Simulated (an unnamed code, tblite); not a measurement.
GeH: GFN2-xTB, run from Python

These are simulated results from tblite 0.8.0, not measurements. The cell was built from a prototype and was relaxed with r2SCAN in plane waves (unnamed code). It may be hypothetical. It is a single sheet, repeated along a and b, with vacuum along c. All runs are without spin polarisation.

The sheet's in-plane cell has a = 4.012 Å, b = 4.012 Å (γ = 120.0°), and its outermost atoms lie 3.80 Å apart along the normal. Ge has 1 H at 1.53 Å and 3 Ge at 2.43 Å; H has 1 Ge at 1.53 Å.

tblite solves periodic systems at the zone centre alone, so the script builds a cluster of 3×3×1 conventional cells (36 atoms), which folds in a coarse mesh of k points.

The script, run.py:

```python
import json
from ase import Atoms
from ase.build import make_supercell
from ase.units import Bohr, GPa, Hartree
from tblite.interface import Calculator

atoms = Atoms(['Ge', 'Ge', 'H', 'H'],
              cell=[[4.011818, 0.0, -0.0], [-2.005909, 3.474336, 0.0], [-0.0, 0.0, 31.3716]],
              scaled_positions=[[0.333333, 0.666667, 0.330457], [0.666667, 0.333333, 0.307062], [0.333333, 0.666667, 0.379375], [0.666667, 0.333333, 0.258144]],
              pbc=True)
cluster = make_supercell(atoms, [[3, 0, 0], [0, 3, 0], [0, 0, 1]])
calc = Calculator('GFN2-xTB', cluster.numbers, cluster.positions / Bohr, lattice=cluster.cell[:] / Bohr, periodic=cluster.pbc)
calc.set('temperature', 0.02 / Hartree)
calc.set('max-iter', 150)
res = calc.singlepoint()
levels = res.get('orbital-energies') * Hartree
nv = round(res.get('orbital-occupations').sum() / 2)
cells = len(cluster) // len(atoms)
out = {'energy_per_cell': res.get('energy') * Hartree / cells, 'homo': levels[nv - 1], 'lumo': levels[nv],
       'stress': (-res.get('virial') * Hartree / cluster.get_volume() / GPa).tolist(), 'charges': res.get('charges')[:len(atoms)].tolist(), 'electrons': 2 * nv / cells}
json.dump(out, open('results.json', 'w'))
for key, value in out.items():
    print(key, value)
```

Command: `python run.py`.

The log:

```
------------------------------------------------------------
  cycle        total energy    energy error   density error
------------------------------------------------------------
      1     -44.13568518650  -4.4285430E+01   4.8438891E-01
      2     -44.13749730207  -1.8121156E-03   2.9100932E-01
      3     -44.13870118593  -1.2038839E-03   7.8965176E-03
      4     -44.13871577759  -1.4591657E-05   2.6231964E-03
      5     -44.13872056180  -4.7842115E-06   8.8298444E-04
      6     -44.13872085623  -2.9442902E-07   2.7316850E-04
      7     -44.13872085335   2.8755878E-09   3.8369572E-05
      8     -44.13872086342  -1.0063147E-08   4.9573368E-06
------------------------------------------------------------

energy_per_cell -133.45286355958342
homo -9.102428917678727
lumo -7.787769783926773
stress [[0.256151748285997, 1.2798461948144166e-05, 1.1968135138472049e-05], [1.2798461948134567e-05, 0.25616776376929984, -7.1032539699397835e-06], [1.1968135138469404e-05, -7.103253969931485e-06, -0.2862518986229032]]
charges [0.04393057795800962, 0.043930577962218144, -0.043931650666338085, -0.043931650666573674]
electrons 10.0
```

The cycle table is in hartree for the whole cluster, and the lines after it are in eV (the energy for one cell). The printed stress is in GPa and positive in compression, and the pressure is its mean diagonal, here averaged over the vacuum too.

GFN2-xTB gives a gap of 1.31 eV. On the same cell, plane-wave PBE (unnamed code, 12×12×1 k points and the special points) gives a gap of 1.22 eV and r2SCAN a gap of 1.55 eV; on shared hosts these took about 12 and 39 core-seconds on the 4-atom cell. Semilocal gaps usually lie below measured ones. xTB was fitted to molecules, so gaps, charges and pressures of solids can be far off, and the gap also depends on the size of the cluster.

xTB was fitted mostly to molecules, and a small cluster samples few k points, so gaps, pressures and kinks along a curve can be far from a solid's.

The runs are scalar-relativistic, without spin-orbit coupling.
